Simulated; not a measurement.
## Thermal properties of CsI from its phonons

These are results of DFT PBE, scalar-relativistic, plane waves, PAW, not measurements. Plane waves to 420 eV; Γ-centred k mesh 6×6×6; fixed occupations. No spin polarisation. Phonons by linear response, acoustic sum rule imposed.

Relaxed structure:
Space group Pm-3m (No. 221). a = 4.666 Å, b = 4.666 Å, c = 4.666 Å, α = 90.00°, β = 90.00°, γ = 90.00°
```
atom  site  symmetry       x       y       z
  Cs    1a      m-3m  0.0000  0.0000  0.0000
   I    1b      m-3m  0.5000  0.5000  0.5000
```

The cell has the caesium chloride type, in a space group that the Crystallography Open Database lists for this formula; it was reached from a generator's guess. Spin–orbit coupling is left out, which matters for heavy elements.

Force constants from linear response on a 2×2×2 q mesh, interpolated to a fine mesh.

(1) What is the zero-point energy per atom?

(2) How large are the vibrational entropy and heat capacity at 300 K?

(3) Tabulate them against temperature.

## Answers

(1) 8.0 meV.

(2) S = 7.90 k_B and C_V = 2.99 k_B per atom, 100 % of the Dulong–Petit value.

(3)
```
T (K)  F_vib (meV/atom)  S (k_B/atom)  C_V (k_B/atom)
  100             -13.3          4.65            2.90
  200             -63.1          6.69            2.97
  300            -126.3          7.90            2.99
  400            -198.3          8.76            2.99
  500            -276.7          9.43            3.00
  600            -360.4          9.97            3.00
  700            -448.4         10.43            3.00
  800            -540.0         10.83            3.00
  900            -634.9         11.19            3.00
 1000            -732.7         11.50            3.00
```

Run time: the PBE phonon run behind this took 2.1 min of wall time on one thread of Arm Neoverse V1, with a peak memory of 0.64 GiB. The command was `dft run input.yaml --threads 1 --pin off --max-ram 2560MiB --backend cpu --events-out ev --progress --plain --runs-dir out`. The host was shared, so the time is rough. The program was a development build.
